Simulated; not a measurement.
# HfIn2Se5: competing structures

Computed with DFT PBE, scalar-relativistic, plane waves, PAW. Settings: cutoff 420 eV, Γ-centred meshes spaced at most about 0.3 Å⁻¹, and about 0.25 Å⁻¹ or finer for metals (2π included), Gaussian smearing. No spin polarisation.

Formation energies are uncorrected and refer to the elements' standard structures at the same level.

All energies are static (0 K, no zero-point motion). Only the structures computed here compete, so a lower one can exist. No dispersion correction is applied, so the spacing and binding between layers, chains or molecules are poorly described (P3m1, P-3m1, R-3m), and this can change margins and order among such cells. Spin–orbit coupling, which can matter for Hf, is left out. Kohn–Sham gaps at this level usually fall short of measured ones. The zero gap of Cmcm may come from the functional, which often closes small gaps. The reference form of Se is held partly by dispersion forces, which this level lacks.

Invented guesses were relaxed alike, and ends that match in structure were merged. ΔE counts from the first row. Coordination counts Se atoms around Hf and In (those within 1.25 times the shortest such distance or 1.15 times the sum of covalent radii; a plus sign parts nearer from farther groups; a slash parts the counts of unlike sites).

```
#                         reached from  type and space group  atoms  Å³/atom  coordination  ΔE (meV/atom)  gap on mesh (eV)
1  a cell proposed by chemical analogy        P3m1 (No. 156)      8     30.3  Hf 6, In 4/6              0              0.75
2  a cell proposed by chemical analogy       P-3m1 (No. 164)      8     29.2  Hf 6, In 3+3              6              0.22
3                  Li5NCl2 type (R-3m)        R-3m (No. 166)      8     29.5  Hf 6, In 3+3              6              0.23
4  a cell proposed by chemical analogy         Cmcm (No. 63)     16     30.4  Hf 4+2, In 5            120              0.00
```

The lowest: Space group P3m1 (No. 156), trigonal, a = 3.967 Å, c = 17.759 Å. Hf is surrounded by 6 Se at 2.73–2.74 Å; In on its first site has 4 Se at 2.54–2.64 Å; In on its second site has 3 Se at 2.68 Å and 3 Se at 2.86 Å; Se on its first site is surrounded by 3 In at 2.64 Å; around Se on its second site lie 1 In at 2.54 Å and 3 In at 2.86 Å; 3 more sites not described. Its energy over the elements is −0.794 eV/atom. Whether it is stable depends on the other phases of the system, which aren't compared here. An observed structure of this formula, if there is one, may be missing.

```cif
data_structure
_symmetry_space_group_name_H-M 'P 1'
_symmetry_Int_Tables_number 1
_cell_length_a 3.9668
_cell_length_b 3.9668
_cell_length_c 17.7590
_cell_angle_alpha 90.000
_cell_angle_beta 90.000
_cell_angle_gamma 120.000
_cell_volume 242.01
loop_
_atom_site_label
_atom_site_type_symbol
_atom_site_fract_x
_atom_site_fract_y
_atom_site_fract_z
_atom_site_occupancy
Hf1 Hf 0.00000 0.00000 0.00023 1
In1 In 0.66667 0.33333 0.62087 1
In2 In 0.33333 0.66667 0.38112 1
Se1 Se 0.00000 0.00000 0.69478 1
Se2 Se 0.66667 0.33333 0.47756 1
Se3 Se 0.00000 0.00000 0.30306 1
Se4 Se 0.33333 0.66667 0.08344 1
Se5 Se 0.66667 0.33333 0.91594 1
```

The second: Space group P-3m1 (No. 164), trigonal, a = 3.919 Å, c = 17.568 Å. Hf is surrounded by 6 Se at 2.72 Å; In is surrounded by 3 Se at 2.65 Å and 3 Se at 2.96 Å; Se on a site of symmetry 3m has 3 Hf at 2.72 Å; around Se on a second site of symmetry 3m lie 3 In at 2.65 Å; 1 more site not described. Counting Se atoms around Hf and In, the first has Hf 6, In 4/6 and the second has Hf 6, In 3+3. Cells relaxed within their symmetry can be saddle points.

```cif
data_structure
_symmetry_space_group_name_H-M 'P-3m1'
_symmetry_Int_Tables_number 164
_cell_length_a 3.9187
_cell_length_b 3.9187
_cell_length_c 17.5682
_cell_angle_alpha 90.000
_cell_angle_beta 90.000
_cell_angle_gamma 120.000
_cell_volume 233.64
loop_
_atom_site_label
_atom_site_type_symbol
_atom_site_symmetry_multiplicity
_atom_site_Wyckoff_symbol
_atom_site_fract_x
_atom_site_fract_y
_atom_site_fract_z
_atom_site_occupancy
Hf1 Hf 1 a 0.00000 0.00000 0.00000 1
In1 In 2 d 0.33333 0.66667 0.39175 1
Se1 Se 2 d 0.66667 0.33333 0.91404 1
Se2 Se 2 d 0.66667 0.33333 0.31269 1
Se3 Se 1 b 0.00000 0.00000 0.50000 1
```

Some candidate types were left out of the draw beforehand, so a known form may be missing.
